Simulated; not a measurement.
All numbers below come from DFT PBE, scalar-relativistic, plane waves, PAW. All cells share a 420 eV cutoff and Γ-centred k meshes spaced at most about 0.3 Å⁻¹ (about 0.25 or finer for metals, 2π included). No spin polarisation.

All energies are static (0 K, no zero-point motion).

Question: Which of these relaxed structures of GeBr is the lowest in energy?
A.

```cif
data_structure
_symmetry_space_group_name_H-M 'P6_3/mmc'
_symmetry_Int_Tables_number 194
_cell_length_a 4.8268
_cell_length_b 4.8268
_cell_length_c 5.5647
_cell_angle_alpha 90.000
_cell_angle_beta 90.000
_cell_angle_gamma 120.000
_cell_volume 112.28
loop_
_atom_site_label
_atom_site_type_symbol
_atom_site_symmetry_multiplicity
_atom_site_Wyckoff_symbol
_atom_site_fract_x
_atom_site_fract_y
_atom_site_fract_z
_atom_site_occupancy
Ge1 Ge 2 a 0.00000 0.00000 0.00000 1
Br1 Br 2 d 0.33333 0.66667 0.75000 1
```

B.

```cif
data_structure
_symmetry_space_group_name_H-M 'R-3m:H'
_symmetry_Int_Tables_number 166
_cell_length_a 3.5591
_cell_length_b 3.5591
_cell_length_c 13.4054
_cell_angle_alpha 90.000
_cell_angle_beta 90.000
_cell_angle_gamma 120.000
_cell_volume 147.06
loop_
_atom_site_label
_atom_site_type_symbol
_atom_site_symmetry_multiplicity
_atom_site_Wyckoff_symbol
_atom_site_fract_x
_atom_site_fract_y
_atom_site_fract_z
_atom_site_occupancy
Ge1 Ge 3 a 0.00000 0.00000 0.00000 1
Br1 Br 3 b 0.33333 0.66667 0.16667 1
```

C.

```cif
data_structure
_symmetry_space_group_name_H-M 'P6/mmm'
_symmetry_Int_Tables_number 191
_cell_length_a 3.5004
_cell_length_b 3.5004
_cell_length_c 5.2239
_cell_angle_alpha 90.000
_cell_angle_beta 90.000
_cell_angle_gamma 120.000
_cell_volume 55.43
loop_
_atom_site_label
_atom_site_type_symbol
_atom_site_symmetry_multiplicity
_atom_site_Wyckoff_symbol
_atom_site_fract_x
_atom_site_fract_y
_atom_site_fract_z
_atom_site_occupancy
Ge1 Ge 1 a 0.00000 0.00000 0.00000 1
Br1 Br 1 b 0.00000 0.00000 0.50000 1
```

Answer: A. The next of these, B, lies 46 meV/atom higher. Forms: A nickel arsenide type, P6_3/mmc; B R-3m; C P6/mmm. Counting Br atoms around Ge (those within 1.25 times the shortest such distance or 1.15 times the sum of covalent radii, 1.27 where that leaves under three; the shortest distance is added where it exceeds 1.18 times the sum of covalent radii): A has Ge 6 from 3.1 Å; B has Ge 6 from 3.0 Å; C has Ge 2. All come from invented guesses. Even the lowest of the cells shown lies +0.04 eV/atom against the elements.

No dispersion correction is applied, so the spacing and binding between layers, chains or molecules are poorly described (P6/mmm), and this can change margins and order among such cells. In R-3m, P6/mmm an odd number of electrons in the primitive cell allows no gap without spin; a larger cell or a magnetic state could open one. Cells relaxed within their symmetry can be saddle points. Some types were kept out of the candidates beforehand, so the set may lack a known form.
